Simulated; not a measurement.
This run works on a generated trial structure, not on a known crystal.

Input and command of a plane-wave DFT calculation:

```yaml
crystal:
  lattice:
    - [-2.22941732, 3.69626323, 4.61836294]
    - [2.22941732, -3.69626323, 4.61836294]
    - [2.22941732, 3.69626323, -4.61836294]
  atoms:
    - { symbol: As, position: [0.7245, 0.2245, 0.5] }
    - { symbol: As, position: [0.2755, 0.7755, 0.5] }
    - { symbol: Se, position: [0.0, 0.0, 0.0] }
    - { symbol: Se, position: [0.70319999, 0.5, 0.20319999] }
    - { symbol: Se, position: [0.29680001, 0.5, 0.79680001] }
basis:
  ecutwfc: 420
kpoints:
  mp_grid: { grid: [4, 4, 4] }
hamiltonian:
  xc: pbe
scf:
  occupations: { method: gaussian, width: 0.1 }
  lower_state_search: "off"
output:
  forces: true
  stress: true
  eigenvalues: true
relax:
  adjacent_minimum: "off"
  f_tol: 0.04
  max_steps: 70
  cell: { stress_tol: 0.4 }
```

```bash
dft run input.yaml --threads 1 --pin off --max-ram 2560MiB --backend cpu --events-out ev --progress --plain --runs-dir out
```

Processor: AMD EPYC 9R45 96-Core Processor (Zen 5), 1 thread, on a host shared with other jobs.

Q: Estimate time, memory and problem size.

A: About 98 s, peak memory 0.53 GiB. It solves 47 bands at 18 k points (after reduction by symmetry) with about 2449 plane waves (on the last cell), in 189 SCF iterations over 28 ionic steps.
